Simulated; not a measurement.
Computed with DFT PBE, scalar-relativistic, plane waves, PAW. All cells share a 420 eV cutoff and Γ-centred k meshes spaced at most about 0.3 Å⁻¹ (about 0.25 or finer for metals, 2π included). Spin is collinear.

Temperature and zero-point effects are left out.

Two forms of ScPtC6N6 were relaxed alike.

1. (parallel moments up to 0.5 μB)

```
CELL_PARAMETERS angstrom
0.00000 5.57102 5.57102
5.57102 0.00000 5.57102
5.57102 5.57102 0.00000
ATOMIC_POSITIONS crystal
Sc 0.00000 0.00000 0.00000
C 0.79123 0.20877 0.20877
C 0.20877 0.79123 0.20877
C 0.20877 0.20877 0.79123
C 0.20877 0.79123 0.79123
C 0.79123 0.20877 0.79123
C 0.79123 0.79123 0.20877
Pt 0.50000 0.50000 0.50000
N 0.68665 0.31335 0.31335
N 0.31335 0.68665 0.31335
N 0.31335 0.31335 0.68665
N 0.31335 0.68665 0.68665
N 0.68665 0.31335 0.68665
N 0.68665 0.68665 0.31335
```

2. (parallel moments up to 0.3 μB)

```
CELL_PARAMETERS angstrom
0.00000 5.41404 5.41404
5.41404 0.00000 5.41404
5.41404 5.41404 0.00000
ATOMIC_POSITIONS crystal
Sc 0.50000 0.50000 0.50000
Pt 0.00000 0.00000 0.00000
C 0.81380 0.18620 0.18620
C 0.18620 0.81380 0.18620
C 0.18620 0.18620 0.81380
C 0.18620 0.81380 0.81380
C 0.81380 0.18620 0.81380
C 0.81380 0.81380 0.18620
N 0.70620 0.29380 0.29380
N 0.29380 0.70620 0.29380
N 0.29380 0.29380 0.70620
N 0.29380 0.70620 0.70620
N 0.70620 0.29380 0.70620
N 0.70620 0.70620 0.29380
```

Problem. Which placement of the atoms is lower in energy, and by how much?

Solution. Cell 2 is lower, by 0.32 eV/atom. The two share one framework of sites and differ in which element sits where. Cell 1 has space group Fm-3m (No. 225), 24.7 Å³/atom and no gap on its mesh; cell 2 has space group Fm-3m (No. 225), 22.7 Å³/atom and no gap. The shortest distance is 1.17 Å (C–N) in cell 1 and 1.17 Å (C–N) in cell 2. The denser one is the lower, and pressure would at first widen the difference. Even the lower one lies +0.11 eV/atom against the reference forms of the elements (uncorrected), a margin that errors in the energy of the gaseous reference can exceed. In cell 1, around Sc lie 6 C at 2.33 Å; around C lie 1 N at 1.17 Å and 1 Sc at 2.33 Å; Pt has 6 N at 2.08 Å; N is surrounded by 1 C at 1.17 Å and 1 Pt at 2.08 Å. In cell 2, around Sc lie 6 N at 2.23 Å; around Pt lie 6 C at 2.02 Å; around C lie 1 N at 1.17 Å and 1 Pt at 2.02 Å; N is surrounded by 1 C at 1.17 Å and 1 Sc at 2.23 Å. Both come from invented guesses.

Spin–orbit coupling, which can matter for Pt, is left out. Another magnetic order may lie lower. Cells relaxed within their symmetry can be saddle points.
